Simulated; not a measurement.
**Structures of TaBe3: which is lowest?**

Plane-wave DFT with scalar-relativistic PAW potentials, cutoff 420 eV, Γ-centred meshes chosen by cell and gap, Gaussian smearing with energies taken to zero width. Every cell was relaxed (cell and atoms) in a run of its own, within the symmetry of its start. Functional: PBE.

Relaxed structures (starts from databases or built by putting these elements on another compound's sites):
A. R-3c, 8 atoms in the computed cell, a = 5.740 Å, c = 9.345 Å; sites (symmetry × multiplicity) Ta -3. × 6, Be .2 × 18; start: built
B. Pm-3n, 8 atoms in the computed cell, a = 4.510 Å; sites (symmetry × multiplicity) Ta m-3. × 2, Be -4m.2 × 6; start: built
C. Pm-3m, 4 atoms in the computed cell, a = 3.534 Å; sites (symmetry × multiplicity) Ta m-3m × 1, Be 4/mm.m × 3; start: built

Q: Rank them by energy. Could pressure change the order?

A:
| structure | group | E − E(lowest) (meV/atom) | V (Å³/atom) | gap on mesh (eV) |
| --- | --- | --- | --- | --- |
| C | Pm-3m | 0.0 | 11.03 | 0.00 |
| A | R-3c | 351 | 11.11 | 0.00 |
| B | Pm-3n | 594 | 11.46 | 0.00 |

C is lowest, 351 meV/atom under A. The lowest is also the densest of these, so pressure wouldn't bring one of the others in at first order. Other structures may lie lower than all of these, and vibrations aren't counted.

Spin-orbit coupling is left out, which matters for the bands of heavy elements.

Time and hardware: 3 timed runs behind this (PBE cell relaxation; inputs of 4 to 8 atoms) took 18 s to 1.7 min of wall time each, on one thread of Arm Neoverse V2. Launch command: `dft run input.yaml --threads 1 --pin off --max-ram 2560MiB --backend cpu --events-out ev --progress --plain --runs-dir out`. The hosts were shared, and the program was a development build.
